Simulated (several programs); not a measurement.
Li3As (BiF3 type) from semi-empirical methods to plane-wave DFT

Li3As (BiF3 type), relaxed with r2SCAN in the unnamed code, was computed with several methods. The symmetry is Fm-3m (No. 225, cubic); a = 6.108 Å in the conventional setting, 14.24 Å³ an atom. Li is surrounded by 4 Li at 2.64 Å and 4 As at 2.64 Å; Li is surrounded by 8 Li at 2.64 Å and 6 As at 3.05 Å; As is surrounded by 14 Li at 2.64–3.05 Å. These are computed values for a spin-unpolarised cell that may be hypothetical; none is a measurement.

```yaml
crystal:
  lattice:
    - [0.00000, 3.05386, 3.05386]
    - [3.05386, 0.00000, 3.05386]
    - [3.05386, 3.05386, 0.00000]
  atoms:
    - { symbol: Li, position: [0.25000, 0.25000, 0.25000] }
    - { symbol: Li, position: [0.75000, 0.75000, 0.75000] }
    - { symbol: Li, position: [0.50000, 0.50000, 0.50000] }
    - { symbol: As, position: [0.00000, 0.00000, 0.00000] }
```

Gaps and times are for a single point on this cell; volume and bulk modulus come from each method's own relaxation or energy curve at fixed shape. Times are rough, from shared hosts (Arm Neoverse V1; Arm Neoverse V2), and each method has its own mesh and cell size. A dagger marks a closed or tiny gap in a crystal that DFT finds insulating: a failure of the method or a wrong SCF state. A star marks a curve whose lowest point is an end point. PM6 (MOPAC), PM7 (MOPAC), GFN1-xTB (tblite) treat a cluster of cells at its zone centre, which samples few k points: where these miss a band edge, the gap comes out too large for that reason alone. Gaps from k meshes are read at a limited set of points (mesh, symmetry points, PBE's band edges), so each method's own least gap may be somewhat smaller. xTB and the PM methods were fitted mostly to molecules, and can miss a solid's gap by electronvolts. Minimal bases can be far off for gaps. Times of the plane-wave ladder aren't listed, since it ran on unlike processors and cards. GLLB-SC's gap includes the derivative discontinuity. G0W0 is at finite bands, cutoff and mesh. d marks a direct gap, i an indirect one (no mark: not told apart), a dash a value that wasn't computed or didn't pass its checks.

```csv
method,kind,gap (eV),own volume (Å³/atom),bulk modulus (GPa),atoms computed,processor time
light PBE (260 eV and a coarse mesh),light plane-wave,1.17 i,–,–,4,0.75 s
PBE,semilocal,1.18 i,14.39,39,4,–
r2SCAN,semilocal,1.64 i,14.24,41,4,–
PBE/single zeta (GPAW),small basis,0.35 i,–,–,4,–
GLLB-SC (GPAW),model potential,2.49,–,–,4,–
GFN1-xTB (tblite),tight binding,0.79,15.64*,28*,cluster,–
PM6 (MOPAC),semi-empirical,0.55,–,–,cluster,–
PM7 (MOPAC),semi-empirical,3.62,–,–,cluster,–
PBE/SZV (CP2K),small basis,overlap 0.06†,15.50,34,4,–
PBE/DZVP (CP2K),small basis,1.28 i,14.59,40,4,–
G0W0@r2SCAN (140 eV screening cutoff),many-body,2.14,–,–,4,–
G0W0@PBE (210 eV screening cutoff),many-body,2.00,–,–,4,–
```

Against r2SCAN (1.64 eV) and with closed or daggered gaps left aside, the nearest gap at the points sampled is that of PBE/DZVP (CP2K) (-0.36 eV) and the farthest that of PM7 (MOPAC) (+1.98 eV). r2SCAN is only a yardstick of convenience: semilocal gaps usually lie below measured ones, which GLLB-SC and hybrids aim to mend.

Volumes against r2SCAN's: PBE +1.1 %, PBE/SZV (CP2K) +8.9 %, PBE/DZVP (CP2K) +2.5 %.

Runs without a result: GFN2-xTB (tblite) (single point).

Spin-orbit coupling is left out.
